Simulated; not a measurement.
## What strain does to CsCaBr3 (cubic perovskite)

CsCaBr3 in the cubic perovskite structure, relaxed with r2SCAN. The symmetry is Pm-3m (No. 221, cubic); a = 5.707 Å in the conventional setting, 37.17 Å³ an atom. Cs has 12 Br at 4.04 Å; Ca has 6 Br at 2.85 Å; Br has 2 Ca at 2.85 Å and 4 Cs at 4.04 Å.

The axes x, y and z are those of this cell:
```xyz
5
Lattice="5.7066 0.0000 0.0000 0.0000 5.7066 0.0000 0.0000 0.0000 5.7066" Properties=species:S:1:pos:R:3 pbc="T T T"
Cs    0.0000    0.0000    0.0000
Ca    2.8533    2.8533    2.8533
Br    2.8533    2.8533    0.0000
Br    2.8533    0.0000    2.8533
Br    0.0000    2.8533    2.8533
```

Unstrained: With PBE the valence top lies at R and the conduction bottom at Γ, 4.484 eV higher; the smallest vertical gap, at Γ, is 4.732 eV. With r2SCAN the valence top lies at R and the conduction bottom at Γ, 5.204 eV higher; the smallest vertical gap, at Γ, is 5.461 eV. The HSE06 gap is indirect, 5.637 eV (R to Γ), below the direct gap of 5.895 eV at Γ. Meshes: PBE 4×4×4, r2SCAN 4×4×4, HSE06 4×4×4. Strains are changes of length per length. After each strain the atoms were relaxed again with r2SCAN within the symmetry that the strain leaves, so tilts or polar shifts that break it weren't tested; points keep the names that they have in the unstrained zone. Simulation only: spin-unpolarised, and no claim that this is the phase found in nature.

Changes of the least gap in eV (an overlap counts as a negative gap):
```
                          strain  volume change (%)  space group     PBE  r2SCAN   HSE06  energy rise, r2SCAN (meV/atom)
         uniaxial +1.0 % along x               +1.0       P4/mmm  -0.039  -0.041  -0.041                             0.5
         uniaxial +3.0 % along z               +3.0       P4/mmm  -0.118  -0.124  -0.123                             4.5
isotropic +2.5 % on every length               +7.7        Pm-3m  -0.216  -0.225  -0.226                            13.1
isotropic -5.0 % on every length              -14.3        Pm-3m  +0.144  -0.012  +0.308                            71.6
```

Uniaxial +1.0 % along x, other directions held. HSE06: the gap goes from 5.637 to 5.596 eV (-0.041 eV). Stress change with r2SCAN, compression positive: xx -0.47, yy -0.09, zz -0.09 GPa.

Uniaxial +3.0 % along z, other directions held. HSE06: the gap goes from 5.637 to 5.514 eV (-0.123 eV). Stress change with r2SCAN, compression positive: xx -0.25, yy -0.25, zz -1.26 GPa.

Isotropic +2.5 % on every length. HSE06: the gap goes from 5.637 to 5.411 eV (-0.226 eV). Stress change with r2SCAN, compression positive: xx -1.40, yy -1.40, zz -1.40 GPa. For HSE06, dE_g/d ln V = -3.1 eV over this step.

Isotropic -5.0 % on every length. HSE06: the gap goes from 5.637 to 5.945 eV (+0.308 eV). Stress change with r2SCAN, compression positive: xx +4.97, yy +4.97, zz +4.97 GPa. For HSE06, dE_g/d ln V = -2.0 eV over this step.

Spin-orbit coupling is left out.

The meshes of the hybrids are coarse, so their gaps aren't converged to the digits shown.

Wall time of the runs with 5 atoms in the input: PBE single point (5 runs), 2 to 3.7 s each; r2SCAN single point (5 runs), 4.2 to 9.1 s each; HSE06 single point (5 runs), 83 s to 3.3 min each. They ran on 2 threads (processor not recorded). Launch command: `dft run input.yaml --threads 2 --pin off --max-ram 2211MiB --backend cpu --events-out ev --progress --plain --runs-dir out`. Each time covers all that its run computed. The program was a development build.
